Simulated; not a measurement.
Computed with DFT PBE, scalar-relativistic, plane waves, PAW. Settings: cutoff 420 eV, Γ-centred meshes spaced at most about 0.3 Å⁻¹, and about 0.25 Å⁻¹ or finer for metals (2π included), Gaussian smearing. No spin polarisation.

Each guess is relaxed in cell and atoms at zero pressure, on a coarse mesh first where it starts far from rest and then on a converged one. The steps can't lower the symmetry of the start, but it can rise. Energies are static (0 K, no zero-point motion).

Two unrelaxed guesses for SiAs5:

A.

```xyz
6
Lattice="5.4163 0.0000 0.0000 0.0000 5.4163 0.0000 0.0000 0.0000 5.4163" Properties=species:S:1:pos:R:3 pbc="T T T"
Si    2.7082    2.7082    2.7082
As    3.9400    3.9400    3.9400
As    1.4763    1.4763    3.9400
As    1.4763    3.9400    1.4763
As    3.9400    1.4763    1.4763
As    0.0000    0.0000    0.0000
```

B.

```xyz
6
Lattice="5.7818 0.0000 0.0000 -2.8909 5.0072 0.0000 0.0000 0.0000 4.8201" Properties=species:S:1:pos:R:3 pbc="T T T"
Si    0.0000    0.0000    0.0000
As    2.8909    0.0000    2.4101
As    1.4454    2.5036    2.4101
As   -1.4454    2.5036    2.4101
As    0.0000    3.3381    0.0000
As    2.8909    1.6690    0.0000
```

Problem. Where do they end, and which end is lower?

Solution. B ends lower, by 253 meV/atom. A: P-43m at 26.5 Å³/atom → P-43m at 28.3 Å³/atom; B: P6/mmm at 23.3 Å³/atom → P6/mmm at 21.0 Å³/atom. Counting As atoms around Si (those within 1.25 times the shortest such distance or 1.15 times the sum of covalent radii; a plus sign parts nearer from farther groups; the shortest distance is added where it is long for a bond), the end of A has Si 4 and the end of B has Si 6+12 from 3.1 Å. The end of A holds As–As units of three or more atoms (shortest 2.47 Å); in the end of B the shortest As–As distance is 2.67 Å, near bonding range too. End of A. Conventional cell: a = 5.539 Å. Si is surrounded by 4 As at 2.33 Å; As on a site of symmetry 3m is surrounded by 1 Si at 2.33 Å and 1 As at 2.47 Å; As on a site of symmetry -43m has 4 As at 2.47 Å. End of B. Conventional cell: a = 5.330 Å, c = 5.117 Å. Around Si lie 6 As at 3.08 Å and 12 As at 3.69 Å; around As on a site of symmetry mmm lie 4 As at 2.67 Å and 4 As at 2.99 Å; around As on a site of symmetry -6m2 lie 9 As at 2.99–3.08 Å and 3 Si at 3.08 Å.

Ends held by symmetry can be saddle points. Neither end is the lowest form computed: that has Si and As ordered on hcp sites, space group P-62m (No. 189) and lies 193 meV/atom below the better end. Even the lowest of the cells shown lies +0.69 eV/atom against the elements. In P6/mmm, P-43m an odd number of electrons in the primitive cell allows no gap without spin; a larger cell or a magnetic state could open one. Some types were kept out of the candidates beforehand, so the set may lack a known form.
